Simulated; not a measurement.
The elements of this relaxed trial crystal are hidden behind letters.

```
lattice vectors (Å)
   8.1699    0.0000    0.0000
   0.0000    4.5061    0.0000
   0.0000    0.0000    7.4777
fractional positions
X 0.1592 0.2500 0.6010
X 0.3408 0.7500 0.1010
X 0.6592 0.2500 0.8990
X 0.8408 0.7500 0.3990
Z 0.8225 0.2500 0.5961
Z 0.6775 0.7500 0.0961
Z 0.3225 0.2500 0.9039
Z 0.1775 0.7500 0.4039
```

These are results of an electronic-structure code, DFT PBE, scalar-relativistic, plane waves, PAW, not measurements. Cutoff 420 eV, Γ-centred 4×6×4 mesh (8-atom cell), Gaussian smearing of 0.02 eV, no spin polarisation.

* Space group: Pnma (No. 62)
* Conventional cell: a = 8.170 Å, b = 4.506 Å, c = 7.478 Å
* Volume per atom: 34.41 Å³
* Density: 4.62 g/cm³
* Energy over the elements: −0.557 eV/atom
* Gap on the 4×6×4 mesh of the 8-atom cell: 0.75 eV

Energies are uncorrected and count from the elements' standard states at the same level.

Q: X is a d-block element of period 5 and Z is a p-block element of period 4. Which elements are they?

A: X = Cd, Z = Se, so the formula is CdSe. Density times volume gives a mean mass of 4.62 × 34.41/1.6605 = 95.7 u per atom, and this set has 95.7 u. Among the elements that the hints allow, noble gases aside, only these give it. Cd is surrounded by 4 Se at 2.63–2.75 Å; Se has 4 Cd at 2.63–2.75 Å.

Kohn–Sham gaps at this level usually fall short of measured ones. A later test with randomly moved atoms came back to the same energy, though modes that don't fit the test's cell weren't probed.

Wall-clock times with 8 atoms in the input, where recorded: PBE single point, 11 s; PBE cell relaxation (3 runs), 51 s to 6.8 min each. They ran on one thread of AMD EPYC 9R14 (Zen 4). Launch command: `dft run input.yaml --threads 1 --pin off --max-ram 2560MiB --backend cpu --events-out ev --progress --plain --runs-dir out`. This isn't a like-for-like benchmark. The hosts were shared, so the times are rough. The program was a development build.
